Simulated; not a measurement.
**CeRu2, settings compared**

Run with:

```bash
dft run input.yaml --threads 1 --pin off --max-ram 2560MiB --backend cpu --events-out ev --progress --plain --runs-dir out
```

input.yaml:

```yaml
crystal:
  lattice:
    - [0.0, 3.83079, 3.83079]
    - [3.83079, 0.0, 3.83079]
    - [3.83079, 3.83079, 0.0]
  atoms:
    - { symbol: Ru, position: [0.625, 0.625, 0.625] }
    - { symbol: Ru, position: [0.125, 0.625, 0.625] }
    - { symbol: Ru, position: [0.625, 0.625, 0.125] }
    - { symbol: Ru, position: [0.625, 0.125, 0.625] }
    - { symbol: Ce, position: [0.0, 0.0, 0.0] }
    - { symbol: Ce, position: [0.25, 0.25, 0.25] }
  symmetry: { tolerance: 0.0003 }
kpoints:
  mp_grid: { grid: [4, 4, 4], shift: [0, 0, 0] }
magnetization:
  spin_polarized: false
scf:
  occupations: { method: fermi_dirac }
hamiltonian:
  pseudopotentials: { kind: paw }
  xc: pbe
basis:
  ecutwfc: 420
output:
  forces: true
  stress: true
  eigenvalues: true
```

Origin of the cell: a known structure type with other elements, at an estimated volume, so it need not be a known compound.

The smearing width isn't typed, so it takes its default of 0.1 eV.

Output of this run (shortened):

```
band count auto-derived: 63 (N_el = 88.0; filled up to band 44; 53 by the electrons, moments and atoms)
Pseudopotentials: kind: paw
Pseudopotential: Ru, paw, valence charge 16, recommended cutoff 420 eV (normal), Ru.paw
Pseudopotential: Ce, paw, valence charge 12, recommended cutoff 420 eV (normal), Ce.paw
Functional definition: PBE
  exchange = pbe_x(kappa = kappa, mu = beta*pi^2/3)
  correlation = pbe_c(beta = beta)
Crystal: 6 atoms, lattice volume = 112.433 Å³
Basis set: ecut = 420 eV, 2133 PW (Γ), exchange–correlation on 80×80×80 points (8 copies of the dense FFT grid, shifted against one another)
Bands: 63, of which v1, the nominal top of the filled ones, is band 44 counted from 1 (43 counted from 0)
Symmetry: 48 space group operations
Space group: Fd-3m (ITA 227), of the structure as read, at distance tolerance 1.4e-3 Å
[… 5 lines left out …]
Initial density: superposition of atomic densities (neutral atoms: chi_scale 0, normalization atom), corrected by the library's trained network
Functional: x = pbe(κ = 0.804, μ = 0.219515), c = pbe(β = 0.066725)
SCF iter   1: F=—  HF=-36667.511806 eV  Δρ=2.65e-3  dr2=8.65e-3
SCF iter   2: F=—  HF=-36667.512998 eV  Δρ=1.04e-3  dr2=8.59e-4
SCF iter   3: F=—  HF=-36667.513471 eV  Δρ=3.12e-4  dr2=4.24e-5
SCF iter   4: F=—  HF=-36667.513515 eV  Δρ=4.32e-5  dr2=1.39e-6
SCF iter   5: F=—  HF=-36667.513515 eV  Δρ=1.68e-5  dr2=4.11e-7
SCF iter   6: F=-36667.513515 eV  HF=-36667.513515 eV  Δρ=2.72e-6  dr2=5.81e-9
SCF 1 converged in 6 iterations: F = -36667.513515 eV  dr2 = 5.81e-9
SCF converged after 6 iterations
Free energy (F): -36667.513515 eV
Harris-Foulkes:  -36667.513515 eV  (|F-HF|=1.80e-9)
Internal energy: -36667.179148 eV  (E = F + TS)
E sigma→0 (E₀):  -36667.346331 eV
Entropy (-TS):   -0.334367 eV (-55.728 meV/atom)
Fermi energy:    18.623610 eV
--- Per-component energies (eV) ---
  E_band       = -383.967694
  E_kinetic    = 2806.235479
  E_local      = -7375.039731  (includes V_loc(G=0)·N_el)
  E_nonlocal   = 1282.919349
  E_hartree    = 2586.265847
  E_xc         = -1210.740247
  E_vxc        = -1454.883018  (∫ρ·V_xc dr)
  E_paw        = -24798.057953  (= ΣΔE_a)
  E_vpaw       = -815.726135  (= ΣTr[D̂ρ^β])
  E_aug_tail   = -0.000721  (compensation charges beyond the density's cutoff)
  E_ewald      = -9958.761172
  E_smearing   = -0.334367  (= −TS)
  Σ components = -36667.513515   (vs F -36667.513515, Δ=0.00e0)
--- Forces (eV/Å), atoms counted from 1 ---
  atom   1  Ru     0.000000    -0.000000    -0.000000
  atom   2  Ru     0.000000    -0.000000     0.000000
  atom   3  Ru     0.000000    -0.000000     0.000000
  atom   4  Ru     0.000000    -0.000000    -0.000000
  atom   5  Ce     0.000000     0.000000    -0.000000
  atom   6  Ce     0.000000     0.000000    -0.000000
  max |Σ_I F_I| component: 2.08e-17 eV/Å
--- Stress (GPa, compression-positive) ---
       -5.332555      -0.000000       0.000000
        0.000000      -5.332555       0.000000
        0.000000       0.000000      -5.332555
  P = ⅓ Tr σ = -5.3326 GPa (-53.326 kbar)
```

The same input was run again with these changes:

1. `kpoints.mp_grid.shift` [0, 0, 0] → [0.5, 0.5, 0.5]; typed moments: none
2. `scf.mixing.algorithm` default → msr1; `scf.mixing.beta` default → 0.9; `scf.mixing.preconditioner` default → kerker_dos
3. `kpoints.mp_grid.grid` [4, 4, 4] → [2, 2, 2]; `crystal.symmetry` { tolerance: 0.0003 } → { detect: false }
4. `scf.n_extra_bands` default → 16

```
 run        end  SCF iterations  P (GPa)  max force component (eV/Å)  gap on mesh (eV)  moment (μB)  ΔE(σ→0) (meV/atom)
base  converged               6    -5.33                       0.000              none            –                   0
   1  converged               6    -5.40                       0.006              none            –               -5.57
   2  converged              10    -5.33                       0.000              none            –                0.00
   3  converged               7    -5.34                       0.000              none            –              -14.75
   4  converged               6    -5.33                       0.000              none            –                0.00
```

Energies are compared only where functional, datasets, charge and starting cell are the same.

Not properties of the system: run 3 (too coarse or loose: `kpoints.mp_grid.grid` = [2, 2, 2]).

Caveats of the base run: f shells without a U or exact exchange are poorly placed; no spin polarisation, so a magnetic state may lie lower; no spin-orbit coupling, though heavy elements are present; the k mesh is coarse if the cell is a metal.

Run 1: the k mesh keeps only part of the crystal's symmetry.

Time of the base run: 2.8 s on 1 thread of Arm Neoverse V2, with other jobs on the host, peak memory 0.4 GiB, from the program's own first density.
